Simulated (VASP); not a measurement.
Here is a VASP 6.6.1 calculation.

Contents of INCAR:

```
SYSTEM = AlN
PREC = Accurate
ENCUT = 520
EDIFF = 1E-7
ISMEAR = 0
SIGMA = 0.02
LREAL = .False.
LASPH = .True.
NELM = 60
ALGO = Normal
ISIF = 2
LWAVE = .False.
LCHARG = .False.
LDIPOL = .True.
IDIPOL = 3
DIPOL = 0.5 0.5 0.378
GGA = PS
NBANDS = 11
```

The input KPOINTS:

```
regular mesh
0
Gamma
  9 9 1
  0 0 0
```

File POSCAR:

```
AlN
1.0
    3.1136952740      0.0000002875      0.0000000000
   -1.5568478860      2.6965390632      0.0000000000
    0.0000000000      0.0000000000     23.8000000000
Al N
1 1
Direct
    0.3333333333      0.6666666667      0.3781512605
    0.6666666667      0.3333333333      0.3781512605
```

Potentials or basis: VASP PAW PBE potentials, release 64 (Al, N).

Command:

```sh
$ cat potpaw_PBE.64/Al/POTCAR potpaw_PBE.64/N/POTCAR > POTCAR
$ mpirun -np 1 vasp_std > vasp.out
```

Question: Predict the band gap on the k mesh.

Answer: 2.98 eV, indirect (least direct gap 3.67 eV).

 PBEsol gaps usually lie below the measured ones, often by a third to a half.

Time and hardware: the PBEsol single point behind this (2 atoms in its input) took 29 s (wall time) on one MPI rank of Intel Xeon 6975P-C (Granite Rapids). The host was shared with other jobs.
